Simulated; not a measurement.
# Trial structures of MgSi₃N: starts and ends

Theory: DFT PBE, scalar-relativistic, plane waves, PAW. All cells share a 420 eV cutoff and Γ-centred k meshes spaced at most about 0.3 Å⁻¹ (about 0.25 or finer for metals, 2π included). No spin polarisation in the final relaxations.

Each guess was relaxed in cell and atoms at zero pressure, within the symmetry of its start. All energies are static (0 K, no zero-point motion). Coordination counts Mg or Si atoms around N (for each partner element, those within 1.25 times its shortest distance or 1.15 times the sum of covalent radii, where it is the nearest in units of that sum or under 1.3).

```csv
guess,made from,start group,V start (Å³/atom),end group,V end (Å³/atom),coordination at the end,gap on mesh (eV),E over the lowest end (meV/atom)
1,Sc3BPb type,Pm-3m,15.3,Pm-3m (antiperovskite),14.4,N 6,0,119
2,random cell,Cmmm,15.4,Cmmm,19.8,N 2,0,0
3,PrBPt3 type,P4mm,13.7,P4mm,14.3,N 1,0,15
4,random cell,P6/mmm,14.6,?,?,?,?,?
```

Guess 4 as it starts:

```xyz
5
Lattice="3.3759 0.0000 0.0000 -1.6879 2.9236 0.0000 0.0000 0.0000 7.3769" Properties=species:S:1:pos:R:3 pbc="T T T"
Mg    0.0000    0.0000    0.0000
Si    1.6879    0.0000    3.6885
Si   -0.8440    1.4618    3.6885
Si    0.8440    1.4618    3.6885
N     0.0000    0.0000    3.6885
```

Task: Fill in the missing row: what does this guess relax into, and where does it rank?

Result: It ends in space group P6/mmm (No. 191), with a = 4.992 Å, c = 3.989 Å, 17.2 Å³/atom and no gap; its coordination is N 2. It lies 233 meV/atom over the lowest end, above guess 1 and so the highest of the set. Counting Mg or Si atoms around N, this end and the lowest (guess 2) both have N 2. This end and the lowest (guess 2) both hold Si–Si nets.

Space group P6/mmm (No. 191). a = 4.992 Å, b = 4.992 Å, c = 3.989 Å, α = 90.00°, β = 90.00°, γ = 120.00°
| atom | site | symmetry | x | y | z |
| --- | --- | --- | --- | --- | --- |
| Mg | 1a | 6/mmm | 0.0000 | 0.0000 | 0.0000 |
| Si | 3g | mmm | 0.5000 | 0.0000 | 0.5000 |
| N | 1b | 6/mmm | 0.0000 | 0.0000 | 0.5000 |

Formation energies are uncorrected and refer to the elements' standard structures at the same level (N₂ as a molecule).

Task: Is the lowest end bound against the elements?

Result: No: its formation energy is +0.48 eV/atom. The separate elements lie lower, so it is unstable against them.

The k mesh leaves some 4 meV/atom of noise in the energy of each metallic cell. Cells relaxed within their symmetry can be saddle points. A lower structure may well exist outside this small set. Some structure types and database cells were kept out of the candidates from the start, so a known form may be missing.

Timing: 4 of the runs behind this (PBE cell relaxation; inputs of 5 atoms) needed 18 s to 1.9 min of wall time each, on one thread of Intel Xeon at 2.7 GHz. Launch command: `dft run input.yaml --threads 1 --pin off --max-ram 2560MiB --backend cpu --events-out ev --progress --plain --runs-dir out`. The hosts were shared, and the program was a development build.
